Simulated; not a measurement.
**Cd2O: a bulk modulus from differences**

The structure comes from a proposed guess, relaxed at this level; another structure or a mixture of phases may lie lower.

Method: DFT PBE, scalar-relativistic, plane waves, PAW. Plane waves to 420 eV, a 12×12×4 mesh through Γ for the 6-atom cell and 0.10 eV Gaussian smearing; no spin polarisation.

```xyz
6
Lattice="3.3773 0.0000 0.0000 -1.6887 2.9249 0.0000 0.0000 0.0000 10.2360" Properties=species:S:1:pos:R:3 pbc="T T T"
Cd    0.0000    0.0000    0.0000
Cd    0.0000    1.9499    7.4533
Cd    1.6887    0.9750    2.7827
Cd    0.0000    0.0000    5.1180
O     0.0000    1.9499    1.3786
O     1.6887    0.9750    8.8573
```

The cell was set to several volumes, with shape and atoms relaxed at each where symmetry leaves them free. Pressure is positive in compression, and energies count from the lowest row. No row has a gap on its mesh.

```csv
row,V (Å³/atom),P (GPa),ΔE (meV/atom)
1,14.830,13.59,75.5
2,15.335,?,?
3,15.841,5.58,16.6
4,16.347,2.54,3.9
5,16.852,0.01,0.0
6,17.358,-2.10,3.4
7,17.863,-3.83,12.9
8,18.537,-5.67,33.1
```

**Question.** Find B = −V·ΔP/ΔV from rows 4 and 6 and from rows 1 and 3, and from the two its slope B′ and its value B0 at zero pressure.

**Answer.** Rows 4 and 6 give −(16.347 + 17.358)/2 × (-2.10 − (2.54))/(17.358 − 16.347) = 77.3 GPa at a mean pressure of 0.22 GPa. Rows 1 and 3 give −(14.830 + 15.841)/2 × (5.58 − (13.59))/(15.841 − 14.830) = 121.5 GPa at a mean pressure of 9.59 GPa. So B′ = (121.5 − 77.3)/(9.59 − (0.22)) = 4.72 and B0 = 77.3 − 4.72 × (0.22) = 76.3 GPa. A third-order Birch–Murnaghan fit to all the energies gives B0 = 76.6 GPa and B′ = 5.1.

**Question.** Estimate the pressure and energy of row 2.

**Answer.** From row 5, V0 = 16.852 × (1 + (0.01)/76.3) = 16.854 Å³/atom. Murnaghan's form P = (B0/B′)·[(V0/V)^B′ − 1] gives (76.3/4.72) × [(16.854/15.335)^4.72 − 1] = 9.08 GPa; the computed pressure is 9.22 GPa, so the estimate is off by -0.14 GPa. The work of compression from row 3, with the mean of the two pressures, gives ΔE = 16.6 + (9.08 + 5.58)/2 × (15.841 − 15.335)/160.2 × 1000 = 39.8 meV/atom (1 eV/Å³ = 160.2 GPa); the computed value is 39.7 meV/atom.

All volumes keep the k mesh of the relaxed cell. A later test with randomly moved atoms came back to the same energy, though modes that don't fit the test's cell weren't probed.

Wall times with 6 atoms in the input, where recorded: PBE cell relaxation (2 runs), 23 to 59 s each; PBE fixed-volume relaxation (7 runs), 51 to 69 s each. They ran on one thread of Intel Xeon Platinum 8488C (Sapphire Rapids). Launch command: `dft run input.yaml --threads 1 --pin off --max-ram 2560MiB --backend cpu --events-out ev --progress --plain --runs-dir out`. The times give a sense of scale, and aren't a controlled comparison. The hosts were shared, so the times are rough. The program was a development build.
